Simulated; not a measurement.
**Kick test of a cell of Cs2S**

The structure comes from a generated guess, relaxed at this level; another structure or a mixture of phases may lie lower.

Method: DFT PBE, scalar-relativistic, plane waves, PAW. Settings: cutoff 420 eV, Γ-centred mesh 6×6×4 on the computed 6-atom cell, Gaussian smearing of 0.02 eV; no spin polarisation.

The cell below (6 atoms, space group P6_3mc (No. 186)) is relaxed within its symmetry.

```cif
data_structure
_symmetry_space_group_name_H-M 'P 1'
_symmetry_Int_Tables_number 1
_cell_length_a 5.5488
_cell_length_b 5.5488
_cell_length_c 10.4233
_cell_angle_alpha 90.000
_cell_angle_beta 90.000
_cell_angle_gamma 120.000
_cell_volume 277.93
loop_
_atom_site_label
_atom_site_type_symbol
_atom_site_fract_x
_atom_site_fract_y
_atom_site_fract_z
_atom_site_occupancy
Cs1 Cs 0.00000 0.00000 0.00297 1
Cs2 Cs 0.33333 0.66667 0.24647 1
Cs3 Cs 0.00000 0.00000 0.50297 1
Cs4 Cs 0.66667 0.33333 0.74647 1
S1 S 0.66667 0.33333 0.37944 1
S2 S 0.33333 0.66667 0.87944 1
```

For the test a repeat of it with 12 atoms (edges 5.55, 5.55, 20.85 Å) was strained at random (σ = 1.5 % a component), the atoms were moved at random (σ = 0.10 Å), and all was relaxed again on a coarse 3×3×1 mesh (in the run’s order of axes) with 0.10 eV smearing, with no symmetry imposed.

Question: Is the structure stable against such a distortion?

Answer: It returns, within 1 meV/atom of the unmoved cell on that mesh and with the same symmetry when read at 0.1 Å (P1 at 0.01 Å, so small strains and shifts remain). So it is stable against the distortions that fit this cell and that this random move excites. Modes that don't fit the cell aren't tested.

Wall-clock times, where recorded: PBE single point (12 atoms), 17 s; PBE cell relaxation (2 runs, 6 to 12 atoms), 68 s to 2.7 min each. They ran on one thread of Intel Xeon at 2.5 GHz (Skylake/Cascade Lake). Launch command: `dft run input.yaml --threads 1 --pin off --max-ram 2560MiB --backend cpu --events-out ev --progress --plain --runs-dir out`. The times give a sense of scale, and aren't a controlled comparison. The hosts were shared, and the program was a development build.
